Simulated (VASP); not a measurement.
A run of VASP 6.6.1 is set up as follows.

Contents of INCAR:

```
PREC = Accurate
ENCUT = 520
EDIFF = 1E-6
ISMEAR = -1
SIGMA = 0.05
LREAL = False
LASPH = True
NELM = 100
ALGO = Normal
ISIF = 2
LWAVE = False
LCHARG = False
METAGGA = R2SCAN
LMIXTAU = True
IBRION = 2
NSW = 40
EDIFFG = -0.005
KPAR = 4
```

File KPOINTS:

```
regular mesh
0
Gamma
  12 12 1
```

POSCAR

```
MoS2
1.0
    3.1284000000      0.0000000000      0.0000000000
   -1.5642000000      2.7366402760      0.0000000000
    0.0000000000      0.0000000000     20.0000000000
Mo S
1 2
Direct
    0.3333333333      0.6666666667      0.5000000000
    0.6666666667      0.3333333333      0.5782500000
    0.6666666667      0.3333333333      0.4217500000
```

Potentials or basis: VASP PAW PBE potentials, release 64 (Mo_sv, S).

Launch:

```sh
$ cat potpaw_PBE.64/Mo_sv/POTCAR potpaw_PBE.64/S/POTCAR > POTCAR
$ mpirun -np 4 vasp_std > vasp.out
```

Estimate the energy gained by relaxing.

0.0 meV/atom.

Predict the band gap on the k mesh.

1.92 eV, direct.

The path:
```csv
step,energy change (eV),largest force (eV/Å),pressure (GPa)
1,0.0000,0.0614,0.79
2,-0.0001,0.0339,0.78
3,-0.0001,0.0139,0.78
4,-0.0001,0.0030,0.78
```

Caveat: the PAW data sets were made with another functional, which shifts forces and pressure a little. r2SCAN opens gaps a little over a GGA but as a rule still falls short of measured ones.

Run time: the r2SCAN relaxation behind this (3 atoms in its input) took 6.7 min (wall time) on 4 MPI ranks of Intel Xeon 6975P-C (Granite Rapids). The host was shared, so the time is rough.
